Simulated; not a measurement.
**CdSnAs2: how the settings move a single-point run**

Aim: see which settings change the result for CdSnAs2, by how much, and at what cost. The cell is built on a prototype (ordering on zincblende) and needn't be the phase found in nature.

Computed with an electronic-structure code (reference: DFT, PBEsol, plane waves, PAW, unless a step's input says otherwise).

## (1) Starting point

It takes space group R3m (No. 160, trigonal). The conventional cell has a = 4.344 Å, b = 4.344 Å, c = 21.037 Å, α = 90.00°, β = 90.00°, γ = 120.00°. Around Cd (site symmetry 3m) lie 4 As at 2.58 to 2.77 Å. Sn (site symmetry 3m) has 4 As at 2.56 to 2.73 Å as nearest neighbours. As (site symmetry 3m) has 1 Sn at 2.56 Å and 3 Cd at 2.58 Å as nearest neighbours. As (site symmetry 3m) has 3 Sn at 2.73 Å and 1 Cd at 2.77 Å as nearest neighbours.

Coordinates:

```cif
data_structure
_symmetry_space_group_name_H-M 'R3m:H'
_symmetry_Int_Tables_number 160
_cell_length_a 4.3444
_cell_length_b 4.3444
_cell_length_c 21.0375
_cell_angle_alpha 90.000
_cell_angle_beta 90.000
_cell_angle_gamma 120.000
_cell_volume 343.86
loop_
_atom_site_label
_atom_site_type_symbol
_atom_site_symmetry_multiplicity
_atom_site_Wyckoff_symbol
_atom_site_fract_x
_atom_site_fract_y
_atom_site_fract_z
_atom_site_occupancy
Cd1 Cd 3 a 0.66667 0.33333 0.32460 1
Sn1 Sn 3 a 0.33333 0.66667 0.17393 1
As1 As 3 a 0.33333 0.66667 0.29542 1
As2 As 3 a 0.00000 0.00000 0.12271 1
```

## (2) Baseline

The input, input.yaml:

```yaml
crystal:
  lattice:
    - [2.1721968686, 1.2541184468, 7.0124900895]
    - [-2.1721968686, 1.2541184468, 7.0124900895]
    - [0.0, -2.5082368936, 7.0124900895]
  atoms:
    - { symbol: Cd, position: [1.0087300944, 0.0087300944, 0.0087300944] }
    - { symbol: Sn, position: [0.4927408475, 0.4927408475, 0.4927408475] }
    - { symbol: As, position: [0.3712437285, 0.3712437285, 0.3712437285] }
    - { symbol: As, position: [0.8772853297, 0.8772853297, 0.8772853297] }
kpoints:
  mp_grid: { grid: [6, 6, 6] }
hamiltonian:
  xc: pbesol
scf:
  occupations: { method: fermi_dirac, width: 0.02 }
  n_extra_bands: 5
output:
  forces: true
  stress: true
  eigenvalues: true
```

Launch:

```
dft run input.yaml --threads 4 --pin off --max-ram 3686MiB --backend cpu --events-out ev --progress --plain --runs-dir out
```

The main lines of its log:

```text
[...]
Basis set: ecut = 420 eV, 2255 PW (Γ), FFT grids on a1−a3, a2−a3, a3, exchange–correlation on 60×60×100 points (8 copies of the dense FFT grid, shifted against one another)
[...]
k-points: 32 of 216 (time reversal used)
[...]
SCF iter   1: F=—  HF=-23760.000841 eV  |F-HF|=—  |Δ(HF+E_count)|=         —  Δρ=3.68e-3  dr2=2.99e-2  ethr=1.77e-3  ⟨swp⟩=6.7  Hψ=4581  notcnv=0
preconditioner: auto → LDOS  [insulator: Δε(μ)=0.057 eV  Ē_g=13.510 eV  σ=0.020 eV  W_gap=0.54  n_scr=28 (ndim 8)  ℏωp=20.8 eV  f_vac=0.135  D(μ)=0.73/eV (n_scr^D=2)  ε∞_Penn≈3.4  β→1.0]
SCF iter   2: F=—  HF=-23759.999539 eV  |F-HF|=—  |Δ(HF+E_count)|=   1.30e-3  Δρ=3.53e-3  dr2=2.20e-2  ethr=4.68e-5  ⟨swp⟩=3.1  Hψ=2741  notcnv=0  defer=22
[...]
SCF iter   6: F=—  HF=-23759.991747 eV  |F-HF|=—  |Δ(HF+E_count)|=   4.39e-7  Δρ=1.19e-5  dr2=2.99e-7  ethr=5.16e-9  ⟨swp⟩=2.0  Hψ=1555  notcnv=0  defer=22
SCF iter   7: F=-23759.991747 eV  HF=-23759.991747 eV  |F-HF|=8.32e-9  |Δ(HF+E_count)|=   4.24e-8  Δρ=3.32e-6  dr2=1.64e-8  ethr=1.56e-10  ⟨swp⟩=8.8  Hψ=4797  notcnv=0
[...]
SCF converged after 7 iterations
Free energy (F): -23759.991747 eV
[...]
E sigma→0 (E₀):  -23759.991025 eV
[...]
Fermi energy:    8.042041 eV
[...]
  P = ⅓ Tr σ = -0.7892 GPa (-7.892 kbar)
[...]
```

Run time: 6.7 s. Hardware: 4 threads of Arm Neoverse N1, shared host; peak memory 0.45 GiB.

## (3) Variant: ecutwfc 900

input.yaml: that of step 2 with these lines changed.

```diff
@@ -21 +21,3 @@
   eigenvalues: true
+basis:
+  ecutwfc: 900
```

Launch:

```
dft run input.yaml --threads 4 --pin off --max-ram 3686MiB --backend cpu --events-out ev --progress --plain --runs-dir out
```

Log (excerpt; [...] marks lines left out):

```text
Warning: RAYON_NUM_THREADS=4 ignored (pool sized by the plan → 4); use --threads N
[...]
scf.n_extra_bands = 5 over 32 filled bands (N_el = 64.0): the run solves 37 bands
[...]
Pseudopotentials: kind: paw
Pseudopotential: Cd, paw, valence charge 20, recommended cutoff 420 eV (normal), Cd.paw
Pseudopotential: Sn, paw, valence charge 14, recommended cutoff 420 eV (normal), Sn.paw
Pseudopotential: As, paw, valence charge 15, recommended cutoff 420 eV (normal), As.paw
Functional definition: PBEsol
[...]
Crystal: 4 atoms, lattice volume = 114.620 Å³
Basis set: ecut = 900 eV, 7037 PW (Γ), FFT grids on a1−a3, a2−a3, a3, exchange–correlation on 90×90×150 points (8 copies of the dense FFT grid, shifted against one another)
Bands: 37, of which v1, the nominal top of the filled ones, is band 32 counted from 1 (31 counted from 0)
Symmetry: 6 space group operations
Space group: R3m (ITA 160), of the structure as read, at distance tolerance 4.9e-5 Å
k-points: 32 of 216 (time reversal used)
[...]
SCF iter   1: F=—  HF=-23760.006477 eV  |F-HF|=—  |Δ(HF+E_count)|=         —  Δρ=3.74e-3  dr2=3.02e-2  ethr=1.77e-3  ⟨swp⟩=7.2  Hψ=4819  notcnv=0
[...]
SCF iter   7: F=-23759.996655 eV  HF=-23759.996655 eV  |F-HF|=1.02e-8  |Δ(HF+E_count)|=   5.38e-8  Δρ=3.30e-6  dr2=1.82e-8  ethr=1.56e-10  ⟨swp⟩=9.2  Hψ=4922  notcnv=0
[...]
SCF converged after 7 iterations
Free energy (F): -23759.996655 eV
[...]
E sigma→0 (E₀):  -23759.995934 eV
Entropy (-TS):   -0.001443 eV (-0.361 meV/atom)
Fermi energy:    8.041734 eV
[...]
--- Forces (eV/Å), atoms counted from 1 ---
  atom   1  Cd    -0.00000000    -0.00000000    -0.03220039
  atom   2  Sn     0.00000000     0.00000000     0.12473890
  atom   3  As    -0.00000000     0.00000000    -0.20266584
  atom   4  As     0.00000000    -0.00000000     0.11014466
[...]
--- Stress (GPa, compression-positive) ---
       -0.937126       0.000000       0.000000
        0.000000      -0.937126      -0.000000
        0.000000      -0.000000      -0.506850
  P = ⅓ Tr σ = -0.7937 GPa (-7.937 kbar)
--- Band table (eV; the first three rows and the last of 32) ---
[...]
```

Run time: 17 s. Hardware: 4 threads of Arm Neoverse N1, shared host; peak memory 0.83 GiB.

Changing the cutoff moves the energy by -1.2 meV/atom. More plane waves (900 against 420 eV) lower the energy, so the reference carries about that much basis error. Cost: 17 s against 6.7 s.

## (4) Variant: n_extra_bands 24

input.yaml: that of step 2 with these lines changed.

```diff
@@ -16,3 +16,3 @@
   occupations: { method: fermi_dirac, width: 0.02 }
-  n_extra_bands: 5
+  n_extra_bands: 24
 output:
```

Launch:

```
dft run input.yaml --threads 4 --pin off --max-ram 3686MiB --backend cpu --events-out ev --progress --plain --runs-dir out
```

Log (excerpt; [...] marks lines left out):

```text
Warning: RAYON_NUM_THREADS=4 ignored (pool sized by the plan → 4); use --threads N
[...]
scf.n_extra_bands = 24 over 32 filled bands (N_el = 64.0): the run solves 56 bands
[...]
[... 5 set-up lines as earlier in the session ...]
[...]
Crystal: 4 atoms, lattice volume = 114.620 Å³
Basis set: ecut = 420 eV, 2255 PW (Γ), FFT grids on a1−a3, a2−a3, a3, exchange–correlation on 60×60×100 points (8 copies of the dense FFT grid, shifted against one another)
Bands: 56, of which v1, the nominal top of the filled ones, is band 32 counted from 1 (31 counted from 0)
[... 1 set-up line as earlier in the session ...]
[...]
SCF iter   1: F=—  HF=-23760.000936 eV  |F-HF|=—  |Δ(HF+E_count)|=         —  Δρ=3.65e-3  dr2=2.96e-2  ethr=1.77e-3  ⟨swp⟩=6.0  Hψ=7673  notcnv=0  defer=370
[...]
SCF iter   7: F=-23759.991747 eV  HF=-23759.991747 eV  |F-HF|=9.31e-10  |Δ(HF+E_count)|=   3.30e-8  Δρ=3.13e-6  dr2=1.51e-8  ethr=1.56e-10  ⟨swp⟩=14.4  Hψ=11034  notcnv=0
[...]
SCF converged after 7 iterations
Free energy (F): -23759.991747 eV
[...]
E sigma→0 (E₀):  -23759.991025 eV
Entropy (-TS):   -0.001443 eV (-0.361 meV/atom)
Fermi energy:    8.042051 eV
[...]
--- Forces (eV/Å), atoms counted from 1 ---
  atom   1  Cd    -0.00000000    -0.00000000    -0.03190928
  atom   2  Sn     0.00000000     0.00000000     0.12472601
  atom   3  As    -0.00000000     0.00000000    -0.20340248
  atom   4  As     0.00000000    -0.00000000     0.11058744
[...]
--- Stress (GPa, compression-positive) ---
       -0.933324       0.000000       0.000000
        0.000000      -0.933324      -0.000000
        0.000000      -0.000000      -0.500861
  P = ⅓ Tr σ = -0.7892 GPa (-7.892 kbar)
--- Band table (eV; the first three rows and the last of 32) ---
[...]
```

It took 9.5 s on 4 threads of Arm Neoverse N1, shared host; peak memory 0.52 GiB.

Energy and cycle count are those of the reference, so the change (band count) left the result and the number of cycles as they were. Cost: 9.5 s against 6.7 s.

## (5) Variant: accuracy high

input.yaml: that of step 2 with these lines changed.

```diff
@@ -21 +21,2 @@
   eigenvalues: true
+accuracy: high
```

Launch:

```
dft run input.yaml --threads 4 --pin off --max-ram 3686MiB --backend cpu --events-out ev --progress --plain --runs-dir out
```

Log (excerpt; [...] marks lines left out):

```text
Warning: RAYON_NUM_THREADS=4 ignored (pool sized by the plan → 4); use --threads N
[...]
scf.n_extra_bands = 5 over 32 filled bands (N_el = 64.0): the run solves 37 bands
[...]
[... 5 set-up lines as earlier in the session ...]
[...]
Crystal: 4 atoms, lattice volume = 114.620 Å³
Basis set: ecut = 420 eV, 2255 PW (Γ), FFT grids on a1−a3, a2−a3, a3, exchange–correlation on 72×72×120 points (8 copies of the dense FFT grid, shifted against one another)
Bands: 37, of which v1, the nominal top of the filled ones, is band 32 counted from 1 (31 counted from 0)
[... 1 set-up line as earlier in the session ...]
[...]
SCF iter   1: F=—  HF=-23760.000833 eV  |F-HF|=—  |Δ(HF+E_count)|=         —  Δρ=3.68e-3  dr2=2.99e-2  ethr=1.77e-3  ⟨swp⟩=6.7  Hψ=4581  notcnv=0
[...]
SCF iter  10: F=-23759.991747 eV  HF=-23759.991747 eV  |F-HF|=0.00e0  |Δ(HF+E_count)|=  2.91e-11  Δρ=8.10e-8  dr2=1.01e-11  ethr=1.00e-12  ⟨swp⟩=5.0  Hψ=4386  notcnv=0
[...]
SCF converged after 10 iterations
Free energy (F): -23759.991747 eV
[...]
E sigma→0 (E₀):  -23759.991025 eV
Entropy (-TS):   -0.001443 eV (-0.361 meV/atom)
Fermi energy:    8.042017 eV
[...]
--- Forces (eV/Å), atoms counted from 1 ---
  atom   1  Cd    -0.00000000    -0.00000000    -0.03192105
  atom   2  Sn     0.00000000     0.00000000     0.12475170
  atom   3  As    -0.00000000     0.00000000    -0.20340482
  atom   4  As     0.00000000    -0.00000000     0.11057442
[...]
--- Stress (GPa, compression-positive) ---
       -0.933315       0.000000       0.000000
        0.000000      -0.933315      -0.000000
        0.000000      -0.000000      -0.500869
  P = ⅓ Tr σ = -0.7892 GPa (-7.892 kbar)
--- Band table (eV; the first three rows and the last of 32) ---
[...]
```

Wall time 9 s (4 threads of Arm Neoverse N1, shared host); peak memory 0.47 GiB.

The changed input (accuracy level) leaves the energy the same to the digits printed.

## (6) Changed: occupations.method gaussian, occupations.width 0.2

input.yaml: that of step 2 with these lines changed.

```diff
@@ -15,3 +15,3 @@
 scf:
-  occupations: { method: fermi_dirac, width: 0.02 }
+  occupations: { method: gaussian, width: 0.2 }
   n_extra_bands: 5
```

Launch:

```
dft run input.yaml --threads 4 --pin off --max-ram 3686MiB --backend cpu --events-out ev --progress --plain --runs-dir out
```

Log (excerpt; [...] marks lines left out):

```text
Warning: RAYON_NUM_THREADS=4 ignored (pool sized by the plan → 4); use --threads N
[...]
scf.n_extra_bands = 5 over 32 filled bands (N_el = 64.0): the run solves 37 bands
[...]
[... 5 set-up lines as earlier in the session ...]
[...]
Crystal: 4 atoms, lattice volume = 114.620 Å³
Basis set: ecut = 420 eV, 2255 PW (Γ), FFT grids on a1−a3, a2−a3, a3, exchange–correlation on 60×60×100 points (8 copies of the dense FFT grid, shifted against one another)
Bands: 37, of which v1, the nominal top of the filled ones, is band 32 counted from 1 (31 counted from 0)
[... 1 set-up line as earlier in the session ...]
[...]
SCF iter   1: F=—  HF=-23760.008858 eV  |F-HF|=—  |Δ(HF+E_count)|=         —  Δρ=3.71e-3  dr2=2.58e-2  ethr=1.77e-3  ⟨swp⟩=6.0  Hψ=4375  notcnv=0
[...]
SCF iter   7: F=-23760.001012 eV  HF=-23760.001012 eV  |F-HF|=3.11e-9  |Δ(HF+E_count)|=   5.22e-8  Δρ=2.87e-6  dr2=1.10e-8  ethr=1.56e-10  ⟨swp⟩=7.5  Hψ=4807  notcnv=0
[...]
SCF converged after 7 iterations
Free energy (F): -23760.001012 eV
[...]
E sigma→0 (E₀):  -23759.991776 eV
Entropy (-TS):   -0.018472 eV (-4.618 meV/atom)
Fermi energy:    8.053691 eV
[...]
--- Forces (eV/Å), atoms counted from 1 ---
  atom   1  Cd    -0.00000000     0.00000000    -0.05572279
  atom   2  Sn     0.00000000     0.00000000     0.15618855
  atom   3  As    -0.00000000     0.00000000    -0.20416334
  atom   4  As     0.00000000     0.00000000     0.10370790
[...]
--- Stress (GPa, compression-positive) ---
       -0.900197       0.000000       0.000000
        0.000000      -0.900197      -0.000000
        0.000000      -0.000000      -0.459083
  P = ⅓ Tr σ = -0.7532 GPa (-7.532 kbar)
--- Band table (eV; the first three rows and the last of 32) ---
[...]
```

It took 6.5 s on 4 threads of Arm Neoverse N1, shared host; peak memory 0.45 GiB.

Changing the smearing hardly moves the energy: -0.2 meV/atom.

## (7) Changing settings: occupations.method gaussian, occupations.width 0.001

input.yaml: that of step 2 with these lines changed.

```diff
@@ -15,3 +15,3 @@
 scf:
-  occupations: { method: fermi_dirac, width: 0.02 }
+  occupations: { method: gaussian, width: 0.001 }
   n_extra_bands: 5
```

Launch:

```
dft run input.yaml --threads 4 --pin off --max-ram 3686MiB --backend cpu --events-out ev --progress --plain --runs-dir out
```

Log (excerpt; [...] marks lines left out):

```text
Warning: RAYON_NUM_THREADS=4 ignored (pool sized by the plan → 4); use --threads N
[...]
scf.n_extra_bands = 5 over 32 filled bands (N_el = 64.0): the run solves 37 bands
[...]
[... 5 set-up lines as earlier in the session ...]
[...]
Crystal: 4 atoms, lattice volume = 114.620 Å³
Basis set: ecut = 420 eV, 2255 PW (Γ), FFT grids on a1−a3, a2−a3, a3, exchange–correlation on 60×60×100 points (8 copies of the dense FFT grid, shifted against one another)
Bands: 37, of which v1, the nominal top of the filled ones, is band 32 counted from 1 (31 counted from 0)
[... 1 set-up line as earlier in the session ...]
[...]
SCF iter   1: F=—  HF=-23760.000280 eV  |F-HF|=—  |Δ(HF+E_count)|=         —  Δρ=3.68e-3  dr2=2.95e-2  ethr=1.77e-3  ⟨swp⟩=6.8  Hψ=4586  notcnv=0
[...]
SCF iter  14: F=-23759.990966 eV  HF=-23759.990966 eV  |F-HF|=2.48e-8  |Δ(HF+E_count)|=   2.12e-8  Δρ=5.35e-6  dr2=6.07e-8  ethr=1.56e-10  ⟨swp⟩=9.0  Hψ=4296  notcnv=0
[...]
SCF converged after 14 iterations
Free energy (F): -23759.990966 eV
[...]
E sigma→0 (E₀):  -23759.990961 eV
Entropy (-TS):   -0.000010 eV (-0.002 meV/atom)
Fermi energy:    8.068496 eV
[...]
--- Forces (eV/Å), atoms counted from 1 ---
  atom   1  Cd    -0.00000000     0.00000000    -0.02885731
  atom   2  Sn     0.00000000     0.00000000     0.12283160
  atom   3  As    -0.00000000     0.00000000    -0.20407350
  atom   4  As     0.00000000    -0.00000000     0.11012275
[...]
--- Stress (GPa, compression-positive) ---
       -0.937285       0.000000       0.000000
        0.000000      -0.937285      -0.000000
        0.000000      -0.000000      -0.500674
  P = ⅓ Tr σ = -0.7917 GPa (-7.917 kbar)
--- Band table (eV; the first three rows and the last of 32) ---
[...]
```

Run time: 10 s. Hardware: 4 threads of Arm Neoverse N1, shared host; peak memory 0.46 GiB.

Changing the smearing hardly moves the energy: 0.0 meV/atom. Cost: 14 SCF cycles against 7, 10 s against 6.7 s.

## (8) Changed: n_extra_bands 1

input.yaml: that of step 2 with these lines changed.

```diff
@@ -16,3 +16,3 @@
   occupations: { method: fermi_dirac, width: 0.02 }
-  n_extra_bands: 5
+  n_extra_bands: 1
 output:
```

Launch:

```
dft run input.yaml --threads 4 --pin off --max-ram 3686MiB --backend cpu --events-out ev --progress --plain --runs-dir out
```

Log (excerpt; [...] marks lines left out):

```text
Warning: RAYON_NUM_THREADS=4 ignored (pool sized by the plan → 4); use --threads N
[...]
scf.n_extra_bands = 1 over 32 filled bands (N_el = 64.0): the run solves 33 bands
[...]
[... 5 set-up lines as earlier in the session ...]
[...]
Crystal: 4 atoms, lattice volume = 114.620 Å³
Basis set: ecut = 420 eV, 2255 PW (Γ), FFT grids on a1−a3, a2−a3, a3, exchange–correlation on 60×60×100 points (8 copies of the dense FFT grid, shifted against one another)
Bands: 33, of which v1, the nominal top of the filled ones, is band 32 counted from 1 (31 counted from 0)
[... 1 set-up line as earlier in the session ...]
[...]
SCF iter   1: F=—  HF=-23760.000972 eV  |F-HF|=—  |Δ(HF+E_count)|=         —  Δρ=3.71e-3  dr2=3.03e-2  ethr=1.77e-3  ⟨swp⟩=6.1  Hψ=4269  notcnv=0
[...]
SCF iter   7: F=-23759.991747 eV  HF=-23759.991747 eV  |F-HF|=6.67e-9  |Δ(HF+E_count)|=   3.88e-8  Δρ=2.92e-6  dr2=1.49e-8  ethr=1.56e-10  ⟨swp⟩=5.8  Hψ=4464  notcnv=0
[...]
SCF converged after 7 iterations
Free energy (F): -23759.991747 eV
[...]
E sigma→0 (E₀):  -23759.991025 eV
Entropy (-TS):   -0.001443 eV (-0.361 meV/atom)
Fermi energy:    8.042044 eV
[...]
--- Forces (eV/Å), atoms counted from 1 ---
  atom   1  Cd    -0.00000000     0.00000000    -0.03189783
  atom   2  Sn     0.00000000     0.00000000     0.12472465
  atom   3  As    -0.00000000     0.00000000    -0.20339971
  atom   4  As     0.00000000    -0.00000000     0.11058615
[...]
--- Stress (GPa, compression-positive) ---
       -0.933351       0.000000       0.000000
        0.000000      -0.933351      -0.000000
        0.000000      -0.000000      -0.500889
  P = ⅓ Tr σ = -0.7892 GPa (-7.892 kbar)
--- Band table (eV; the first three rows and the last of 32) ---
[...]
```

Wall time 7.4 s (4 threads of Arm Neoverse N1, shared host); peak memory 0.46 GiB.

Energy and cycle count are those of the reference, so the change (band count) left the result and the number of cycles as they were.

## (9) Comparison

```
                                                    run     ending        energy change  pressure (GPa)  gap (eV)  force (eV/Å)  cycles   time
                                              reference  converged                    0            -0.8      0.00          0.20       7  6.7 s
                                         1: ecutwfc 900  converged        -1.2 meV/atom            -0.8      0.00          0.20       7   17 s
                                    2: n_extra_bands 24  converged         0.0 meV/atom            -0.8      0.00          0.20       7  9.5 s
                                       3: accuracy high  converged         0.0 meV/atom            -0.8      0.00          0.20      10    9 s
  4: occupations.method gaussian, occupations.width 0.2  converged  -0.2 meV/atom (σ→0)            -0.8      0.00          0.20       7  6.5 s
5: occupations.method gaussian, occupations.width 0.001  converged   0.0 meV/atom (σ→0)            -0.8      0.00          0.20      14   10 s
                                     6: n_extra_bands 1  converged         0.0 meV/atom            -0.8      0.00          0.20       7  7.4 s
```

Residual by cycle in the longest SCF loop of each run; runs are numbered as in the table. The quantity is the density residual dr2, in eV.

```
cycle  reference   run 1   run 2    run 3   run 4    run 5   run 6
    1     0.0299  0.0302  0.0296   0.0299  0.0258   0.0295  0.0303
    2      0.022  0.0229  0.0215   0.0219  0.0144   0.0121  0.0224
    3     3.0e-4  2.9e-4  3.1e-4   2.9e-4  5.2e-4  0.00526  2.7e-4
    5     3.3e-6  3.1e-6  3.2e-6   3.3e-6  4.0e-6   9.6e-4  2.8e-6
    6     3.0e-7  2.9e-7  3.0e-7   3.0e-7  2.6e-7   1.0e-4  2.5e-7
    7     1.6e-8  1.8e-8  1.5e-8   1.6e-8  1.1e-8   2.2e-5  1.5e-8
    8          -       -       -  9.0e-10       -   9.4e-6       -
    9          -       -       -  2.1e-10       -   4.7e-6       -
   10          -       -       -  1.0e-11       -   2.3e-6       -
   12          -       -       -        -       -   3.4e-7       -
   13          -       -       -        -       -   1.6e-7       -
   14          -       -       -        -       -   6.1e-8       -
```

What this shows: Semilocal functionals close small gaps, so the missing gap need not be the real solid's. Of the variants the dearest is «ecutwfc 900» (17 s), the cheapest «occupations.method gaussian, occupations.width 0.2» (6.5 s), on a shared host.
